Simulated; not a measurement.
Method: DFT PBE, scalar-relativistic, plane waves, PAW. Cutoff 420 eV, Γ-centred meshes of about 0.25 Å⁻¹ or finer for metals and 0.3 Å⁻¹ for insulators (2π included), Gaussian smearing. No spin polarisation.

These are static total energies at zero pressure.

Compare these two cells of TlGa3Si, each relaxed at this level.

A.

```
CELL_PARAMETERS angstrom
4.22795 0.00000 0.00000
0.00000 4.22795 0.00000
0.00000 0.00000 6.08688
ATOMIC_POSITIONS crystal
Tl 0.00000 0.00000 0.47789
Ga 0.00000 0.50000 0.99462
Ga 0.50000 0.00000 0.99462
Ga 0.50000 0.50000 0.68741
Si 0.50000 0.50000 0.26158
```

B.

```
CELL_PARAMETERS angstrom
5.94427 0.00000 0.00000
0.00000 5.94427 0.00000
0.00000 0.00000 6.09659
ATOMIC_POSITIONS crystal
Tl 0.00000 0.00000 0.00000
Tl 0.50000 0.50000 0.00000
Ga 0.00000 0.50000 0.19522
Ga 0.50000 0.00000 0.80478
Ga 0.25000 0.25000 0.50000
Ga 0.25000 0.75000 0.50000
Ga 0.75000 0.75000 0.50000
Ga 0.75000 0.25000 0.50000
Si 0.00000 0.50000 0.77109
Si 0.50000 0.00000 0.22891
```

Question: Which is lower in energy, and by how much?

Answer: A is lower, by 7 meV/atom. A has space group P4mm (No. 99), 21.8 Å³/atom and no gap on its mesh; B has space group P4/nmm (No. 129), 21.5 Å³/atom and no gap. Even the lower one lies +0.18 eV/atom against the reference forms of the elements (uncorrected), so neither is stable at this level. In A, Tl has 4 Ga at 3.25 Å, 4 Si at 3.27 Å and 8 Ga at 3.62–3.79 Å; around Ga on a site of symmetry 2mm lie 2 Si at 2.67 Å, 6 Ga at 2.82–2.99 Å and 4 Tl at 3.62–3.79 Å; Si has 5 Ga at 2.59–2.67 Å and 4 Tl at 3.27 Å; 1 more site not described. In B, around Tl lie 4 Ga at 3.20 Å, 4 Si at 3.28 Å and 8 Ga at 3.70 Å; Ga on a site of symmetry 4mm is surrounded by 1 Si at 2.59 Å, 4 Ga at 2.81 Å and 4 Tl at 3.20 Å; around Si lie 5 Ga at 2.59–2.67 Å and 4 Tl at 3.28 Å; 1 more site not described. Both come from trial cells of a structure search, whose lowest cell (P4/nmm, 21.5 Å³/atom) lies 109 meV/atom below the lower of the two.

The k mesh leaves some 4 meV/atom of noise in the energy of each metallic cell. These runs have no spin–orbit coupling, which can matter for Tl. Cells relaxed within their symmetry can be saddle points. Some types were kept out of the candidates beforehand, so the set may lack a known form.

Timing: 3 of the runs behind this (PBE cell relaxation; inputs of 5 to 10 atoms) needed 91 s to 2.9 min of wall time each, on one thread of Intel Xeon 6975P-C (Granite Rapids). Launch command: `dft run input.yaml --threads 1 --pin off --max-ram 2560MiB --backend cpu --events-out ev --progress --plain --runs-dir out`. The hosts were shared, and the program was a development build.
